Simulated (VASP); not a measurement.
The system is LuN.

```
Lu N
1.0
     0.00000    2.26910    2.26910
     2.26910    0.00000    2.26910
     2.26910    2.26910    0.00000
Lu N
1 1
Direct
  0.00000 0.00000 0.00000
  0.50000 0.50000 0.50000
```

The cell was built by a generator and isn't the measured one.

The cell isn't the ideal one: cell and atoms relaxed from a first guess.

```yaml
Program: VASP 6.6.1
Task: relaxation of cell and atoms
Functional: PBE
Potentials_or_basis: VASP PAW PBE potentials, release 64 (Lu, N)
Cutoff: 600 eV
k_mesh: 12 × 12 × 12
Occupations: fermi-dirac, width 0.05 eV
Spin: no spin polarisation
```

At the start: pressure 34.6 GPa; volume 11.68 Å³/atom.

**Question.** Where does the relaxation end?

**Answer.** Over 12 steps the energy falls by 179.4 meV/atom and the volume is 13.58 Å³/atom (+16.3 %); space group Fm-3m (No. 225, to 0.05 Å).

The path:
| step | energy change (eV) | largest force (eV/Å) | pressure (GPa) | volume (Å³) |
| --- | --- | --- | --- | --- |
| 1 | 0.0000 | 0.0000 | 34.56 | 23.37 |
| 2 | 0.1375 | 0.0000 | -22.42 | 32.97 |
| 3 | 155.1179 | 0.0000 | 13.96 | 27.24 |
| 4 | 19.0341 | 0.0000 | -40.93 | 29.11 |
| 5 | 10.6539 | 0.0000 | -27.97 | 27.69 |
| 6 | -0.2523 | 0.0000 | -2.22 | 27.39 |
| 7 | -0.3552 | 0.0000 | 2.73 | 26.73 |
| 8 | -0.3587 | 0.0000 | 0.37 | 27.09 |
| 9 | -0.3587 | 0.0000 | 1.07 | 27.13 |
| 10 | -0.3585 | 0.0000 | -0.55 | 27.26 |
| 11 | -0.3586 | 0.0000 | -0.33 | 27.22 |
| 12 | -0.3587 | 0.0000 | -0.05 | 27.16 |

Final structure:
```cif
data_structure
_symmetry_space_group_name_H-M 'P 1'
_symmetry_Int_Tables_number 1
_cell_length_a 3.3742
_cell_length_b 3.3742
_cell_length_c 3.3742
_cell_angle_alpha 60.000
_cell_angle_beta 60.000
_cell_angle_gamma 60.000
_cell_volume 27.16
loop_
_atom_site_label
_atom_site_type_symbol
_atom_site_fract_x
_atom_site_fract_y
_atom_site_fract_z
_atom_site_occupancy
Lu1 Lu 0.00000 0.00000 0.00000 1
N1 N 0.50000 0.50000 0.50000 1
```

Caveat: the volume moved by over 15 % at a fixed basis, so the end points are rough.

The PBE cell relaxation behind this (2 atoms in its input) took 20 min of wall time on one MPI rank of Intel Xeon 6975P-C (Granite Rapids). Command: `mpirun -np 1 vasp_std > vasp.out`. The host was shared with other jobs.
